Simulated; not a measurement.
VGa2N2 under compression: one row to predict

It was reached by relaxing an invented guess, and it needn't be the stable form of this composition.

All numbers below come from an electronic-structure code, DFT PBE, scalar-relativistic, plane waves, PAW. Settings of the last relaxation (5-atom cell): 420 eV, 12×12×4 k points, Gaussian smearing of 0.10 eV, collinear spin.

Space group P-3m1 (No. 164). a = 2.929 Å, b = 2.929 Å, c = 8.413 Å, α = 90.00°, β = 90.00°, γ = 120.00°
| atom | site | symmetry | x | y | z |
| --- | --- | --- | --- | --- | --- |
| V | 1a | -3m. | 0.0000 | 0.0000 | 0.0000 |
| Ga | 2d | 3m. | 0.3333 | 0.6667 | 0.6821 |
| N | 2d | 3m. | 0.3333 | 0.6667 | 0.1390 |

The cell was set to several volumes, with shape and atoms relaxed at each where symmetry leaves them free. Pressure is positive in compression, and energies count from the lowest row. No row has a gap on its mesh.

```csv
row,V (Å³/atom),P (GPa),ΔE (meV/atom),largest moment (μB)
1,11.004,7.76,32.9,0.43
2,11.379,5.38,17.8,0.51
3,11.755,?,?,?
4,12.130,1.49,1.6,0.60
5,12.505,0.00,0.0,0.65
6,12.880,-0.89,0.9,0.70
7,13.255,-1.36,3.5,0.71
8,13.755,-1.38,7.8,0.73
```

Question: Find B = −V·ΔP/ΔV from rows 4 and 6 and from rows 1 and 2, and from the two its slope B′ and its value B0 at zero pressure.

Answer: Rows 4 and 6 give −(12.130 + 12.880)/2 × (-0.89 − (1.49))/(12.880 − 12.130) = 39.7 GPa at a mean pressure of 0.30 GPa. Rows 1 and 2 give −(11.004 + 11.379)/2 × (5.38 − (7.76))/(11.379 − 11.004) = 71.0 GPa at a mean pressure of 6.57 GPa. So B′ = (71.0 − 39.7)/(6.57 − (0.30)) = 4.99 and B0 = 39.7 − 4.99 × (0.30) = 38.2 GPa. A third-order Birch–Murnaghan fit to all the energies gives B0 = 32.9 GPa and B′ = 10.3.

Question: Estimate the pressure and energy of row 3.

Answer: From row 5, V0 = 12.505 × (1 + (0.00)/38.2) = 12.505 Å³/atom. Murnaghan's form P = (B0/B′)·[(V0/V)^B′ − 1] gives (38.2/4.99) × [(12.505/11.755)^4.99 − 1] = 2.77 GPa; the computed pressure is 3.48 GPa, so the estimate is off by -0.71 GPa. The work of compression from row 4, with the mean of the two pressures, gives ΔE = 1.6 + (2.77 + 1.49)/2 × (12.130 − 11.755)/160.2 × 1000 = 6.6 meV/atom (1 eV/Å³ = 160.2 GPa); the computed value is 7.4 meV/atom. Its largest moment is 0.58 μB.

No dispersion correction is applied, so the spacing and binding between layers, chains or molecules are poorly described. The magnetic state reached may not be the lowest. All volumes keep the k mesh of the relaxed cell. Symmetry constrained the relaxation, so the result can be a saddle point.

Wall times with 5 atoms in the input, where recorded: PBE cell relaxation (2 runs), 14 to 80 s each; PBE fixed-volume relaxation (7 runs), 54 to 69 s each. They ran on one thread of Intel Xeon 6975P-C (Granite Rapids). Launch command: `dft run input.yaml --threads 1 --pin off --max-ram 2560MiB --backend cpu --events-out ev --progress --plain --runs-dir out`. Each time covers all that its run computed. The hosts were shared, and the program was a development build.
